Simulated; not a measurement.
**Gd vacancy in GdMg2**

Computed with a plane-wave PAW code (scalar-relativistic, PAW set soft_2): PBE, collinear spin, 420 eV cutoff, k-mesh 3×3×3.

The relaxed host crystal (no gap at this level of theory):

```cif
data_structure
_symmetry_space_group_name_H-M 'P 1'
_symmetry_Int_Tables_number 1
_cell_length_a 6.0836
_cell_length_b 6.0836
_cell_length_c 6.0836
_cell_angle_alpha 60.000
_cell_angle_beta 60.000
_cell_angle_gamma 60.000
_cell_volume 159.21
loop_
_atom_site_label
_atom_site_type_symbol
_atom_site_fract_x
_atom_site_fract_y
_atom_site_fract_z
_atom_site_occupancy
Gd1 Gd 0.75000 0.75000 0.75000 1
Gd2 Gd 0.50000 0.50000 0.50000 1
Mg1 Mg 0.12500 0.12500 0.12500 1
Mg2 Mg 0.62500 0.12500 0.12500 1
Mg3 Mg 0.12500 0.62500 0.12500 1
Mg4 Mg 0.12500 0.12500 0.62500 1
```

Supercell of 24 atoms, rows of the matrix [[-1,1,1],[-1,1,-1],[-1,-1,1]] times the cell vectors; Gd vacancy at (0.750, 0.750, 0.750) in fractions of the cell above. Atoms are relaxed at the host's cell, from a start shaken by 0.05 Å near the defect. The cell loses 1 of its 8 Gd, so this is a heavily defective crystal.

Distances from the empty Gd site (Å), by shell of the perfect crystal:

```
shell  perfect crystal  relaxed, charge 0
12 Mg             3.57               3.61
 4 Gd             3.73               3.66
```

```
charge  moment of the cell (μB)  gap of the cell on the mesh (eV)
     0                    52.99                              0.00
```

At charge 0 the unpaired electrons sit on atoms with moments (μB): 7 Gd of 7.19 to 7.25.

Formation energy of the neutral defect: 1.75 eV, taking atoms from and to the elements' standard states (no corrections for gases), so it belongs to those chemical potentials alone.

Caveats: Gd without a U keeps its half-filled shell, but its 4f levels lie too near the Fermi level; open f or d shells may hold a state above the lowest; small supercell, so energies and levels can be off by tenths of an eV; one random start near the defect, so other minima are possible.

The neighbours of the empty site relax in opposite directions: the Gd shell contracts from 3.73 to 3.66 Å, while the Mg shell expands from 3.57 to 3.61 Å. The vacancy therefore doesn't simply collapse. In the cubic Laves structure each Gd–Gd contact passes through a hexagon of Mg atoms, so Gd moving into the free volume probably pushes these rings apart.

Magnetism stays local. The seven remaining Gd atoms carry 7.19 to 7.25 μB, as expected for half-filled 4f shells with a small parallel contribution from 5d electrons polarised by intra-atomic exchange. The total of 52.99 μB exceeds the sum of these atomic moments, which suggests that the more diffuse conduction electrons are polarised in the same direction.

The formation energy of 1.75 eV makes the vacancy costly when the removed Gd joins the elemental metal; Gd-poorer conditions would lower that cost. The parallel alignment found here doesn't establish the magnetic ground state, since no competing spin order is compared.

Wall times, where recorded: PBE cell relaxation (6 atoms), 9.3 s; PBE single point (24 atoms), 27 s; PBE relaxation (23 atoms), 10 min. They ran on 8 threads of Arm Neoverse V1. Launch command: `dft run input.yaml --threads 8 --pin off --max-ram 14336MiB --backend cpu --events-out ev --progress --plain --runs-dir out`. The times give a sense of scale, and aren't a controlled comparison. The machines were shared, so the times are rough. The program was a development build.
